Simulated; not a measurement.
**MnPd (P4/mmm): equation of state**

Aim: the bulk modulus of MnPd (P4/mmm) from energies at several volumes around the relaxed one, with shape and atoms relaxed at each.

Method: DFT PBE, scalar-relativistic, plane waves, PAW.

## 1. The system as given

It takes space group P4/mmm (No. 123, tetragonal). The conventional cell has a = 2.810 Å, b = 2.810 Å, c = 3.701 Å, α = 90.00°, β = 90.00°, γ = 90.00°. Mn (site symmetry 4/mmm) has 8 Pd at 2.72 Å and 4 Mn at 2.81 Å as nearest neighbours. Around Pd (site symmetry 4/mmm) lie 8 Mn at 2.72 Å and 4 Pd at 2.81 Å.

Structure file:

```xyz
4
Lattice="2.8100 2.8100 0.0000 -2.8100 2.8100 0.0000 0.0000 0.0000 3.7011" Properties=species:S:1:pos:R:3 pbc="T T T"
Mn    0.0000    0.0000    0.0000
Pd    1.4050    1.4050    1.8505
Mn    0.0000    2.8100    0.0000
Pd    1.4050    4.2150    1.8505
```

This cell comes from an earlier session at PBE: 14.612 Å³/atom at 0.01 GPa, on a 10×10×14 mesh. The large moments point both ways and cancel.

Volume factors to run: 0.980, 1.020, 0.960, 1.040.

## 2. Scaling the volume by 0.980

The input, input.yaml:

```yaml
crystal:
  lattice:
    - [2.7911136695, 2.7911136695, 0.0]
    - [-2.7911136695, 2.7911136695, 0.0]
    - [0.0, 0.0, 3.6762210387]
  atoms:
    - { symbol: Mn, position: [0.0, 0.0, 0.0], spin: 4.16 }
    - { symbol: Pd, position: [0.5, 0.0, 0.5] }
    - { symbol: Mn, position: [0.5, 0.5, 0.0], spin: -4.16 }
    - { symbol: Pd, position: [1.0, 0.5, 0.5] }
basis:
  ecutwfc: 420
  ecutrho_ratio: 4
kpoints:
  mp_grid: { grid: [10, 10, 14] }
hamiltonian:
  xc: pbe
scf:
  occupations: { method: gaussian, width: 0.05 }
output:
  forces: true
  stress: true
  eigenvalues: true
  populations: true
magnetization:
  spin_polarized: true
relax:
  f_tol: 0.01
  max_steps: 40
  cell: { stress_tol: 0.1, fix: [volume] }
```

Command:

```console
$ dft run input.yaml --threads 2 --pin off --max-ram 5120MiB --backend cpu --events-out ev --progress --plain --runs-dir out
```

After this run come: Scaling the volume by 1.020; Scaling the volume by 0.960; At 1.040 of the relaxed volume.

Before running it: what results should come out? Wanted: V0; B0; B0′; scatter of the fit.

As calculated:

| quantity | value |
| --- | --- |
| V0 | 14.611 Å³/atom |
| B0 | 138 GPa |
| B0′ | 5.2 |
| scatter of the fit | 0.000 meV/atom |

What this shows: A third-order Birch–Murnaghan fit puts the minimum at 14.61 Å³/atom with a bulk modulus of 138 GPa. One per cent of compression takes about 1.4 GPa. The moment on atom 1 grows from 3.69 to 3.87 μB on expansion. These are values at 0 K without zero-point motion.

Cost: 5 of the runs behind this (inputs of 4 atoms) took 3 to 3.5 min of wall time each (median 3.1 min), on 2 threads of Intel Xeon at 2.5 GHz (Skylake/Cascade Lake). The hosts were shared, and the program was a development build.
